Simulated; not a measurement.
## Formation energy of ThI3 in the ReO3-type structure

Computed with an electronic-structure code (plane waves, PAW, 420 eV cutoff): PBE, scalar-relativistic, no spin polarisation, 6×6×6 k-mesh, Gaussian smearing of 0.05 eV; PAW files: the program's generated set soft_2.

The start was a prototype's sites filled with these elements. The Crystallography Open Database lists the compound in space group Cccm, so this is a trial structure. The ideal cubic cell shuts out tilts of the octahedra, which such structures often take.

It takes space group Pm-3m (No. 221, cubic). Conventional cell: a = 6.177 Å, b = 6.177 Å, c = 6.177 Å, α = 90.00°, β = 90.00°, γ = 90.00°. Th (site symmetry m-3m) has 6 I at 3.09 Å as nearest neighbours. I (site symmetry 4/mmm) has 2 Th at 3.09 Å as nearest neighbours. (Shells end 15 % past the nearest neighbour.)

The elements were computed in their standard states with the same datasets, cutoff and functional (metals past bismuth relaxed, though not below 94.5 % of their measured volumes, the rest of the way estimated from pressure and bulk modulus). Total energies depend on the potentials used, so only differences within one code and one set of settings carry meaning.

Energy of the relaxed cell (4 atoms, smearing extrapolated to zero): -35776.265 eV. Elements, in eV/atom: Th -13233.677, I -7512.908.

What is the formation energy?

[-35776.265 − (1 × -13233.677 + 3 × -7512.908)] / 4 = -0.97 eV/atom, or -93 kJ per mole of atoms.

The value is for 0 K, without zero-point energy. Uncorrected semilocal values for oxides, chalcogenides and halides often miss by tenths of an eV an atom. A negative value shows stability against the elements alone, not against other compounds or structures.

With 63 valence electrons in the calculation's cell and no magnetic order, the bands, two electrons each, can't all be full or empty: band theory demands a metal. (Only strong correlation, outside this picture, could make a Mott insulator of it.) A formal count (Th⁴⁺, I⁻) leaves 1 electron a formula unit beyond the anions' closed shells. It goes into the bands above the anion p states, which fits the metal found.

Spin–orbit coupling, which matters for such heavy elements, is left out. Spin polarisation wasn't tried. The program warned that the potential is rough where the density is thin (voids or gaps), so long spacings are poorly fixed.

Timing: 8 of the runs behind this (PBE single point; inputs of 4 atoms) took 4.7 to 36 s of wall time each (median 5.1 s), on 2 threads of Arm Neoverse V2. Launch command: `dft run input.yaml --threads 2 --pin off --max-ram 3072MiB --backend cpu --events-out ev --progress --plain --runs-dir out`. The hosts were shared, so the times are rough. The program was a development build.
